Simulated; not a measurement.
**A free layer of InP**

One table from this session's results is given with a row withheld; the runs are named, their logs left out.

Computed with an electronic-structure code (DFT PBE+D3(BJ), scalar-relativistic, plane waves, PAW, unless a step's input says otherwise).

## Starting point

It takes space group P3m1 (No. 156, trigonal). Conventional cell: a = 4.226 Å, b = 4.226 Å, c = 28.000 Å, α = 90.00°, β = 90.00°, γ = 120.00°. In (site symmetry 3m) is surrounded by 3 P at 2.49 Å. P (site symmetry 3m) is surrounded by 3 In at 2.49 Å.

Structure file:

```xyz
2
Lattice="4.2257 0.0000 0.0000 -2.1128 3.6595 0.0000 0.0000 0.0000 28.0000" Properties=species:S:1:pos:R:3 pbc="T T T"
In    0.0000    2.4397   14.2490
P     2.1128    1.2198   13.7510
```

The first run:

Along c the cell is not periodic, so the sheet has no images above or below.

input.yaml

```yaml
crystal:
  lattice:
    - [4.2256701244, 0.0, 0.0]
    - [-2.1128350622, 3.6595376757, 0.0]
    - [0.0, 0.0, 28.0]
  atoms:
    - { symbol: In, position: [0.3333333333, 0.6666666667, 0.5088928571] }
    - { symbol: P, position: [0.6666666667, 0.3333333333, 0.4911071429] }
  periodic: [true, true, false]
basis:
  ecutwfc: 420
kpoints:
  mp_grid: { grid: [6, 6, 1] }
hamiltonian:
  xc: pbe
  dispersion: d3bj
scf:
  occupations: { method: gaussian, width: 0.1 }
output:
  forces: true
  stress: true
  eigenvalues: true
```

Steps of the session up to this table: Probe: one point at the start; The relaxation; Bands, density of states and charges of the sheet; Biaxial strain: +2 %; -2 % Biaxial strain; Biaxial strain: +4 %; Biaxial strain: -4 %; Biaxial strain: +7 %.

One table of the session follows, with a row left open; its other results are not shown here.

It belongs to the step «The sheet under biaxial strain». 

```
strain (%)  energy (meV/cell)  thickness (Å)
        -4              104.3          0.677
        -2               25.8          0.586
         0                0.0          0.504
        +2                  ?              ?
        +4               94.5          0.398
        +7              263.6          0.313
```

**Question.** Estimate the row for strain (%) = +2.

Worked estimate for «energy (meV/cell)». A straight line through the neighbours (0, 0.0) and (4, 94.5) gives 0.0 + (94.5 − 0.0) × (2 − 0) / (4 − 0) = 47.2; a parabola fitted to 4 rows on both sides gives 27.0.

As computed: energy (meV/cell): 24.5; thickness (Å): 0.442. In «energy (meV/cell)» the line misses by +22.7 and the parabola by +2.5.

To keep in mind: Warnings in the runs' records: stress scf threshold loose.

Wall times with 2 atoms in the input, where recorded: PBE+D3(BJ) single point (2 runs), 18 to 72 s each; PBE+D3(BJ) relaxation (5 runs), 43 to 52 s each; PBE+D3(BJ) cell relaxation, 1.7 min. They ran on one thread of Intel Xeon at 2.5 GHz (Skylake/Cascade Lake), where recorded. Launch command of the longest: `dft run input.yaml --threads 1 --pin off --max-ram 2560MiB --backend cpu --events-out ev --progress --plain --runs-dir out`. This isn't a like-for-like benchmark. Some hosts were shared, and the program was a development build.
